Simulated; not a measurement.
Level of theory: DFT PBE, scalar-relativistic, plane waves, PAW. All cells share a 420 eV cutoff and Γ-centred k meshes spaced at most about 0.3 Å⁻¹ (about 0.25 or finer for metals, 2π included). No spin polarisation in the final relaxations.

These are static total energies at zero pressure.

Two forms of BiAsS were relaxed alike.

A.

```xyz
6
Lattice="5.4786 0.0000 0.0000 0.0000 5.4786 0.0000 0.0000 0.0000 5.2332" Properties=species:S:1:pos:R:3 pbc="T T T"
Bi    2.7393    0.0000    1.2585
Bi    0.0000    2.7393    3.9747
As    2.7393    2.7393    0.0000
As    0.0000    0.0000    0.0000
S     2.7393    2.7393    2.6166
S     0.0000    0.0000    2.6166
```

B.

```xyz
3
Lattice="4.7373 0.0000 0.0000 -2.3687 4.1026 0.0000 0.0000 0.0000 3.4745" Properties=species:S:1:pos:R:3 pbc="T T T"
Bi    0.0000    0.0000    0.0000
As    2.3687    1.3675    1.7372
S     0.0000    2.7351    1.7372
```

Question: Which would you expect to be lower, and how large is the difference?

Answer: A is lower, by 224 meV/atom. A has space group P4/nmm (No. 129), 26.2 Å³/atom and no gap on its mesh; B has space group P-6m2 (No. 187), 22.5 Å³/atom and no gap. The shortest distance is 2.62 Å (As–S) in A and 2.74 Å (As–S) in B. The lower one is the more open, so pressure narrows the difference. Even the lower one lies +0.12 eV/atom against the reference forms of the elements (uncorrected), so neither is stable at this level. In A, Bi has 4 As at 3.01 Å and 4 S at 3.06 Å; As is surrounded by 2 S at 2.62 Å and 4 Bi at 3.01 Å; S has 2 As at 2.62 Å and 4 Bi at 3.06 Å. In B, around Bi lie 6 S at 3.24 Å, 6 As at 3.24 Å and 2 Bi at 3.47 Å; around As lie 3 S at 2.74 Å, 6 Bi at 3.24 Å and 2 As at 3.47 Å; around S lie 3 As at 2.74 Å, 6 Bi at 3.24 Å and 2 S at 3.47 Å. Both come from invented guesses.

These runs have no spin–orbit coupling, which can matter for Bi. Cells relaxed within their symmetry can be saddle points.

Time and hardware: of two of the runs behind this (PBE cell relaxation; inputs of 3 to 6 atoms), the shorter took 22 s of wall time and the longer 70 s, on one thread of AMD EPYC 9R45 (Zen 5). Launch command: `dft run input.yaml --threads 1 --pin off --max-ram 2560MiB --backend cpu --events-out ev --progress --plain --runs-dir out`. The hosts were shared, and the program was a development build.
